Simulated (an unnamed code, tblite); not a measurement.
## A script for BaClF (GFN2-xTB)

These are simulated results from tblite 0.8.0, not measurements. The cell was built from a prototype and was relaxed with r2SCAN in plane waves (unnamed code). It may be hypothetical. It is a single sheet, repeated along a and b, with vacuum along c. All runs are without spin polarisation.

In-plane lattice: a = 4.394 Å, b = 4.394 Å, γ = 120.0°; thickness between the outer nuclei 2.46 Å. Ba has 3 F at 2.67 Å and 3 Cl at 3.01 Å; F has 3 Ba at 2.67 Å; Cl has 3 Ba at 3.01 Å.

tblite solves periodic systems at the zone centre alone, so the script builds a cluster of 3×3×1 conventional cells (27 atoms), which folds in a coarse mesh of k points.

Input script:

```python
import json
from ase import Atoms
from ase.build import make_supercell
from ase.units import Bohr, GPa, Hartree
from tblite.interface import Calculator

atoms = Atoms(['Ba', 'F', 'Cl'],
              cell=[[4.393809, -0.0, -0.0], [-2.196904, 3.80515, 0.0], [-0.0, 0.0, 30.477196]],
              scaled_positions=[[0.0, -0.0, 0.303969], [0.333333, 0.666667, 0.331407], [0.666667, 0.333333, 0.250532]],
              pbc=True)
cluster = make_supercell(atoms, [[3, 0, 0], [0, 3, 0], [0, 0, 1]])
calc = Calculator('GFN2-xTB', cluster.numbers, cluster.positions / Bohr, lattice=cluster.cell[:] / Bohr, periodic=cluster.pbc)
calc.set('temperature', 0.02 / Hartree)
calc.set('max-iter', 150)
res = calc.singlepoint()
levels = res.get('orbital-energies') * Hartree
nv = round(res.get('orbital-occupations').sum() / 2)
cells = len(cluster) // len(atoms)
out = {'energy_per_cell': res.get('energy') * Hartree / cells, 'homo': levels[nv - 1], 'lumo': levels[nv],
       'stress': (-res.get('virial') * Hartree / cluster.get_volume() / GPa).tolist(), 'charges': res.get('charges')[:len(atoms)].tolist(), 'electrons': 2 * nv / cells}
json.dump(out, open('results.json', 'w'))
for key, value in out.items():
    print(key, value)
```

Command: `python run.py`.

Output:

```
------------------------------------------------------------
  cycle        total energy    energy error   density error
------------------------------------------------------------
      1     -86.37582966338  -8.6379645E+01   4.0887115E-01
      2     -88.25712801430  -1.8812984E+00   4.4117529E-01
      3     -88.93051984793  -6.7339183E-01   5.2340373E-01
      4     -87.73628618079   1.1942337E+00   2.3547925E-01
      5     -87.94060884377  -2.0432266E-01   1.2076529E+00
      6     -88.27414693184  -3.3353809E-01   9.8926390E-01
      7     -89.18390488888  -9.0975796E-01   3.4329895E-01
      8     -89.41811978024  -2.3421489E-01   9.3854510E-02
      9     -89.43951095133  -2.1391171E-02   8.8706732E-03
     10     -89.43960088593  -8.9934600E-05   7.9694293E-03
     11     -89.43919551114   4.0537479E-04   1.6654226E-02
     12     -89.43934577427  -1.5026313E-04   1.2502272E-02
     13     -89.43958610840  -2.4033413E-04   3.4709184E-03
     14     -89.43948174369   1.0436471E-04   8.1932968E-03
     15     -89.43957477707  -9.3033376E-05   4.5493491E-03
     16     -89.43960244023  -2.7663165E-05   2.5665868E-03
     17     -89.43961013879  -7.6985596E-06   1.4784223E-03
     18     -89.43960960972   5.2907708E-07   1.5720033E-03
     19     -89.43961168773  -2.0780175E-06   1.1470604E-03
     20     -89.43961323716  -1.5494302E-06   6.7383810E-04
     21     -89.43961358372  -3.4655925E-07   4.9347576E-04
     22     -89.43961375618  -1.7245129E-07   3.5153044E-04
     23     -89.43961380610  -4.9925646E-08   2.8817580E-04
     24     -89.43961386611  -6.0009100E-08   1.7961097E-04
     25     -89.43961389994  -3.3830631E-08   4.8793490E-05
     26     -89.43961390291  -2.9698128E-09   7.9088610E-06
------------------------------------------------------------

energy_per_cell -270.4195399758287
homo -12.38066734338736
lumo -10.051525340305647
stress [[-0.20978016504283029, -2.6737585800063248e-05, 1.5897803396945252e-06], [-2.673758580007857e-05, -0.20981085858649723, -7.348339767741677e-07], [1.589780339702555e-06, -7.348339767809707e-07, -0.1572372552169803]]
charges [0.6996217427785504, -0.4592278169327646, -0.2403941836498402]
electrons 16.0
```

The cycle table is in hartree for the whole cluster, and the lines after it are in eV (the energy for one cell). The printed stress is in GPa and positive in compression, and the pressure is its mean diagonal, here averaged over the vacuum too.

GFN2-xTB gives a gap of 2.33 eV. On the same cell, plane-wave PBE (unnamed code, 6×6×1 k points and the special points) gives a gap of 4.88 eV and r2SCAN a gap of 5.58 eV; on shared hosts these took about 18 and 57 core-seconds on the 3-atom cell. Spin-orbit coupling, left out in all these runs, can cut or reorder the gap by tenths of an eV, up to about 1 eV with Pb or Bi. xTB was fitted to molecules, so gaps, charges and pressures of solids can be far off, and the gap also depends on the size of the cluster.

xTB was fitted mostly to molecules, and a small cluster samples few k points, so gaps, pressures and kinks along a curve can be far from a solid's.

Spin-orbit coupling is left out.
